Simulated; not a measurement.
# ZnSnN2 (ordering on zincblende): the band gap by level of theory

All numbers come from an electronic-structure code. Simulation only: non-magnetic, and no claim that this is the phase found in nature.

The cell is ZnSnN2 as one 4-atom ordering (R3m) on the zincblende lattice; cell and atoms were relaxed with r2SCAN. Zn is surrounded by 4 N at 2.03–2.11 Å; Sn is surrounded by 4 N at 2.01–2.11 Å; N is surrounded by 1 Sn at 2.01 Å and 3 Zn at 2.03 Å; N is surrounded by 1 Zn at 2.11 Å and 3 Sn at 2.11 Å.

Space group R3m:H (No. 160). a = 3.388 Å, b = 3.388 Å, c = 16.408 Å, α = 90.00°, β = 90.00°, γ = 120.00°
```json
{"atom": "Zn", "site": "3a", "symmetry": "3m", "x": "0.6667", "y": "0.3333", "z": "0.3279"}
{"atom": "Sn", "site": "3a", "symmetry": "3m", "x": "0.3333", "y": "0.6667", "z": "0.1716"}
{"atom": "N", "site": "3a", "symmetry": "3m", "x": "0.3333", "y": "0.6667", "z": "0.2944"}
{"atom": "N", "site": "3a", "symmetry": "3m", "x": "0.0000", "y": "0.0000", "z": "0.1229"}
```

Relaxed lattice by functional, symmetry kept:
```tsv
functional	k mesh	a (Å)	c (Å)	volume (Å³/atom)
PBE	8×8×8	3.422	16.608	14.04
r2SCAN	8×8×8	3.388	16.408	13.59
PBEsol	8×8×8	3.381	16.362	13.50
LDA	8×8×8	3.350	16.181	13.10
```

Band edges at fixed r2SCAN geometry:

| level | k mesh | gap (eV) | kind | edges | least direct gap (eV) | rough cost |
| --- | --- | --- | --- | --- | --- | --- |
| LDA | 8×8×8 | none (overlap 0.05) | – | – | – | 19 core-seconds |
| PBE | 8×8×8 | none (overlap 0.04) | – | – | – | 26 core-seconds |
| PBE+SOC | 8×8×8 | none (overlap 0.02) | – | – | – | 2.1 core-minutes |
| r2SCAN | 8×8×8 | none (overlap 0.02) | – | – | – | 50 core-seconds |

All runs use a smearing of 0.02 eV.
Wave cutoffs: 420 eV, 500 eV (r2SCAN).
Points off the special ones are mesh points or PBE's searched band edges, reused at the other levels. Set aside, since their points miss a band edge that the other levels read or their mesh is too coarse: PBE0.
Costs come from shared machines and give only the order; PBE's includes the band path.

With r2SCAN the bands overlap by 0.02 eV (counted from 1, band 18 peaks at Γ and band 19 bottoms out at Γ–T (0.25 of the way from Γ)): no gap. PBE+SOC gives no gap: the lowest nominally empty band dips 0.02 eV below the top of the last filled one (its bottom at Γ–T (0.40 of the way from Γ), the top at Γ), so the cell is a metal or semimetal at this level. With so small a gap spin-orbit coupling can invert the bands, which the size of the gap doesn't show: the edges may have crossed and parted again.

No level opens a gap, but no hybrid is among them, and semilocal functionals can close a real gap.

Only the levels marked +SOC include spin-orbit coupling.
